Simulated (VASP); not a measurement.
## AlGaO3: band structure with PBE

The system is AlGaO3.

```xyz
10
Lattice="-2.4694 4.2772 0.0000 -4.9388 0.0000 0.0000 -2.4694 1.4257 4.4542" Properties=species:S:1:pos:R:3 pbc="T T T"
Ga   -4.9388    2.8514    4.1672
Ga   -2.4694    1.4257    2.5141
Al   -7.4083    4.2772    1.9608
Al   -4.9388    2.8514    0.2663
O    -4.0390    1.4257    1.1135
O    -3.1925    3.0248    3.3406
O    -6.6235    2.7850    1.1135
O    -4.1540    4.3436    1.1135
O    -5.6619    1.2524    3.3406
O    -5.9621    4.2772    3.3406
```

The cell comes from a database or a generator and needn't be the stable form of this composition.

| Property | Result |
| --- | --- |
| Program | VASP 6.6.1 |
| Task | band structure |
| Functional | PBE |
| Potentials or basis | VASP PAW PBE potentials, release 64 (Ga_d, Al, O) |
| Cutoff | 520 eV |
| k mesh | 6 × 6 × 6 |
| Occupations | gaussian, width 0.02 eV |
| Spin | no spin polarisation |
| Further INCAR settings | ALGO = Fast; EDIFF = 1e-07 |

| Property | Result |
| --- | --- |
| Pressure | 0.3 GPa |
| Band gap on the k mesh | 3.75 eV, indirect (least direct gap 3.88 eV) |
| Band gap along the path | 3.75 eV, indirect (least direct gap 3.88 eV) |

Forces on the atoms (eV/Å):
```
Ga   0.000  0.000  0.003
Ga   0.000  0.000 -0.003
Al   0.000  0.000 -0.002
Al   0.000  0.000  0.002
O    0.000  0.000  0.000
O   -0.001 -0.002  0.000
O    0.000  0.000  0.000
O    0.000  0.000  0.000
O   -0.001  0.002  0.000
O    0.002  0.000  0.000
```

Levels at the corners of the path, in eV from the valence-band top:
```
point  band 30  band 31  band 32  band 33  band 34  band 35  band 36  band 37  band 38  band 39
    Γ    -0.44    -0.44    -0.21    -0.13    -0.13     3.75     7.25     7.74    10.42    10.47
    L    -1.02    -0.95    -0.80    -0.24    -0.19     6.38     6.41     8.27     8.82    10.15
    L    -1.02    -0.95    -0.80    -0.24    -0.19     6.38     6.41     8.27     8.82    10.15
   B1    -1.12    -0.70    -0.63    -0.56    -0.25     6.58     6.65     8.76     8.85     9.50
    B    -1.12    -0.70    -0.63    -0.56    -0.25     6.58     6.65     8.76     8.85     9.50
    Z    -1.50    -0.54    -0.54    -0.16    -0.16     5.72     6.75     9.02     9.06    10.38
    Z    -1.50    -0.54    -0.54    -0.16    -0.16     5.72     6.75     9.02     9.06    10.38
    Γ    -0.44    -0.44    -0.21    -0.13    -0.13     3.75     7.25     7.74    10.42    10.43
    Γ    -0.44    -0.44    -0.21    -0.13    -0.13     3.75     7.25     7.74    10.42    10.47
    X    -0.82    -0.76    -0.60    -0.58    -0.19     6.45     6.61     8.59     9.18     9.22
    Q    -0.82    -0.76    -0.60    -0.58    -0.19     6.45     6.61     8.59     9.18     9.22
    F    -1.02    -1.00    -0.80    -0.48    -0.15     6.47     6.86     8.98     9.40     9.42
    F    -1.02    -1.00    -0.80    -0.48    -0.15     6.47     6.86     8.98     9.40     9.42
   P1    -1.01    -0.85    -0.68    -0.61    -0.30     6.55     6.84     8.79     9.03     9.74
   P1    -1.01    -0.85    -0.68    -0.61    -0.30     6.55     6.84     8.79     9.03     9.74
    Z    -1.50    -0.54    -0.54    -0.16    -0.16     5.72     6.75     9.02     9.06    10.38
    L    -1.02    -0.95    -0.80    -0.24    -0.19     6.38     6.41     8.27     8.82    10.15
    P    -1.01    -0.85    -0.68    -0.61    -0.30     6.55     6.84     8.79     9.03     9.74
```

Run time: 5.1 min on 4 MPI ranks on AMD EPYC 7R43 64-Core Processor (Zen 3), with other jobs on the host, peak memory 0.32 GiB a rank.

PBE gaps usually lie below the measured ones, often by a third to a half.
